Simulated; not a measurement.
Guessed and relaxed cells of Mg₇Se

This trial cell of Mg₇Se was written down by chemical analogy (P-6m2, No. 187). Its size is a guess.

start.cif

```cif
data_structure
_symmetry_space_group_name_H-M 'P-6m2'
_symmetry_Int_Tables_number 187
_cell_length_a 5.8300
_cell_length_b 5.8300
_cell_length_c 4.7600
_cell_angle_alpha 90.000
_cell_angle_beta 90.000
_cell_angle_gamma 120.000
_cell_volume 140.11
loop_
_atom_site_label
_atom_site_type_symbol
_atom_site_symmetry_multiplicity
_atom_site_Wyckoff_symbol
_atom_site_fract_x
_atom_site_fract_y
_atom_site_fract_z
_atom_site_occupancy
Mg1 Mg 3 j 0.50000 0.00000 0.00000 1
Mg2 Mg 3 k 0.66666 0.83333 0.50000 1
Mg3 Mg 1 f 0.66667 0.33333 0.50000 1
Se1 Se 1 a 0.00000 0.00000 0.00000 1
```

Theory: DFT PBE, scalar-relativistic, plane waves, PAW. Cutoff 420 eV, Gaussian smearing, Γ-centred meshes. Cell and atoms relax first on a coarse mesh, the cell is then made exact in the group found at 0.06 to 0.08 Å, and last on a converged mesh; the steps can't lower the symmetry of their start. No spin polarisation.

end.cif

```cif
data_structure
_symmetry_space_group_name_H-M 'P-6m2'
_symmetry_Int_Tables_number 187
_cell_length_a 6.2460
_cell_length_b 6.2460
_cell_length_c 5.3012
_cell_angle_alpha 90.000
_cell_angle_beta 90.000
_cell_angle_gamma 120.000
_cell_volume 179.10
loop_
_atom_site_label
_atom_site_type_symbol
_atom_site_symmetry_multiplicity
_atom_site_Wyckoff_symbol
_atom_site_fract_x
_atom_site_fract_y
_atom_site_fract_z
_atom_site_occupancy
Mg1 Mg 3 j 0.50139 0.00278 0.00000 1
Mg2 Mg 3 k 0.66628 0.83314 0.50000 1
Mg3 Mg 1 f 0.66667 0.33333 0.50000 1
Se1 Se 1 a 0.00000 0.00000 0.00000 1
```

The symmetry stays P-6m2 (No. 187). The volume per atom grows by 27.8 %, from 17.5 to 22.4 Å³. The shortest distance goes from 2.91 Å (Mg–Se and Mg–Mg) to 3.10 Å (Mg–Mg).

```yaml
Volume_per_atom: 22.39 Å³
Density: 2.31 g/cm³
Formation_energy: −0.12 eV/atom
Gap_on_the_6×6×6_mesh_of_the_8-atom_cell: 0 eV (a metal)
```

Formation energies are uncorrected and refer to the elements' standard structures at the same level.

The last run used Gaussian smearing of 0.10 eV. The reference form of Se is held partly by dispersion forces, which this level lacks. Symmetry constrained the relaxation, so the result can be a saddle point. Another cell of the same search, in Fm-3m, lies 38 meV/atom lower, so this cell isn't the stable form at this level.

Time and hardware: 3 of the runs behind this (PBE cell relaxation; inputs of 8 atoms) took 11 to 57 s of wall time each, on one thread of Intel Xeon 6975P-C (Granite Rapids). Launch command: `dft run input.yaml --threads 1 --pin off --max-ram 2560MiB --backend cpu --events-out ev --progress --plain --runs-dir out`. The hosts were shared with other jobs. The program was a development build.
